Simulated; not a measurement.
Theory: DFT PBE, scalar-relativistic, plane waves, PAW. Cutoff 420 eV, Γ-centred meshes of about 0.25 Å⁻¹ or finer for metals and 0.3 Å⁻¹ for insulators (2π included), Gaussian smearing. No spin polarisation.

Temperature and zero-point effects are left out.

Compare these two cells of Hf2H5, each relaxed at this level.

1.

Space group Immm (No. 71). a = 3.236 Å, b = 4.763 Å, c = 10.337 Å, α = 90.00°, β = 90.00°, γ = 90.00°
```json
{"atom": "Hf", "site": "4i", "symmetry": "mm2", "x": "0.0000", "y": "0.0000", "z": "0.8129"}
{"atom": "H", "site": "8l", "symmetry": "m..", "x": "0.5000", "y": "0.7498", "z": "0.8412"}
{"atom": "H", "site": "2a", "symmetry": "mmm", "x": "0.0000", "y": "0.0000", "z": "0.0000"}
```

2.

Space group P-3m1 (No. 164). a = 3.209 Å, b = 3.209 Å, c = 16.544 Å, α = 90.00°, β = 90.00°, γ = 120.00°
```csv
atom,site,symmetry,x,y,z
Hf,2d,3m.,0.3333,0.6667,0.5881
Hf,2c,3m.,0.0000,0.0000,0.7632
H,2c,3m.,0.0000,0.0000,0.0227
H,2d,3m.,0.6667,0.3333,0.5388
H,2c,3m.,0.0000,0.0000,0.6399
H,2d,3m.,0.3333,0.6667,0.7160
H,2d,3m.,0.6667,0.3333,0.8197
```

Question: Which would you expect to be lower, and how large is the difference?

Answer: Cell 2 is lower, by 18 meV/atom. Cell 1 has space group Immm (No. 71), 11.4 Å³/atom and no gap on its mesh; cell 2 has space group P-3m1 (No. 164), 10.5 Å³/atom and no gap. Counting H atoms around Hf (those within 1.25 times the shortest such distance or 1.15 times the sum of covalent radii; a slash parts the counts of unlike sites), cell 1 has Hf 7 and cell 2 has Hf 7/8. Cell 2 holds H–H pairs as short as in free H₂ molecules (shortest 0.75 Å); in cell 1 the shortest H–H distance is 2.38 Å. Both come from trial cells of a structure search.

The k mesh leaves some 4 meV/atom of noise in the energy of each metallic cell. Weakly bound directions are ill-defined at this level, which has no dispersion term (P-3m1), and this can change margins and order among such cells. Spin–orbit coupling, which can matter for Hf, is left out. With hydrogen, zero-point motion can shift such differences by 10 meV/atom or more. Cell 2 has imaginary phonons (to 209i cm⁻¹), so it is a saddle point at this level. Other cells relaxed within their symmetry can be saddle points.

Wall times, where recorded: PBE cell relaxation (2 runs, 7 to 14 atoms), 41 s to 2.8 min each on one thread; PBE phonon run, 62 min on 3 threads. They ran on Intel Xeon at 2.7 GHz. Launch command of the longest: `dft run input.yaml --threads 3 --pin off --max-ram 7680MiB --backend cpu --events-out ev --progress --plain --runs-dir out`. This isn't a like-for-like benchmark. The hosts were shared with other jobs. The program was a development build.
